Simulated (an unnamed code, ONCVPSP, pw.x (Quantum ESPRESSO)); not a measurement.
## Equation-of-state test of one ONCV potential (H)

ONCVPSP 4.0.1.1 (patched build) input, shortened (lines: element, Z, core and valence counts, functional; n l f; lmax; l rc ep ncon nbas qcut; lloc lpopt rc5 dvloc0; l nproj debl; icmod fcfact rcfact), LDA (Perdew-Wang 92), scalar-relativistic:

```
  H 1.00    0    1  -001012      upf
    1    0    1.00
    1
    0    1.20    0.00    4    9    5.90
    1    0.90    0.38    4    9    7.70
    4    5    0.60   -1.00
    0    2    3.20
    1    2    1.40
    0    0.00    0.00
```

Crystal test: bcc H in pw.x 7.5, no spin, 18³ k-points, Fermi–Dirac smearing 0.01 Ry, cutoffs 45/180 Ry. The reference is all-electron LAPW (unnamed code) with the same functional, mesh and smearing; V0 and B0 come from Birch–Murnaghan fits to the pressures at five volumes. Errors are pseudo minus all-electron; Δ is the rms difference of the E(V) curves that follow from these fits, minima aligned, over ±6 % about the mean V0. Mesh and smearing are coarse, so the numbers serve the comparison and aren't converged zero-temperature values; the lattice is a test structure that the element need not adopt.

```json
{"V (Å³/atom)": "2.825", "P all-electron (GPa)": "3.54", "P pseudo (GPa)": "3.22"}
{"V (Å³/atom)": "2.900", "P all-electron (GPa)": "0.40", "P pseudo (GPa)": "0.11"}
{"V (Å³/atom)": "2.974", "P all-electron (GPa)": "-2.42", "P pseudo (GPa)": "-2.68"}
{"V (Å³/atom)": "3.048", "P all-electron (GPa)": "-4.95", "P pseudo (GPa)": "-5.19"}
{"V (Å³/atom)": "3.123", "P all-electron (GPa)": "-7.22", "P pseudo (GPa)": "-7.45"}
```

All-electron: a0 = 1.799 Å (V0 = 2.91 Å³/atom), B0 = 114.6 GPa.

Pseudopotential: mean pressure error (GPa): -0.27; a0 (Å): 1.797; a0 error (%): -0.08; B0 error (%): -0.0; Δ (meV/atom): 0.2.

Task: At the middle volume, how do free energy and pressure move when the wave cutoff is lowered (ecutrho kept at four times it)?

Result:

| cutoff (Ry) | shift of F (meV/atom) | shift of P (GPa) |
| --- | --- | --- |
| 20 | +77.6 | -9.10 |
| 27 | +17.5 | -3.30 |
| 36 | +1.5 | -0.60 |

The run at the middle volume (195 k-points, 3 iterations) took about 1.1 s on one core of a shared host (Neoverse-V1, 32 threads, 247 GiB, load 10).
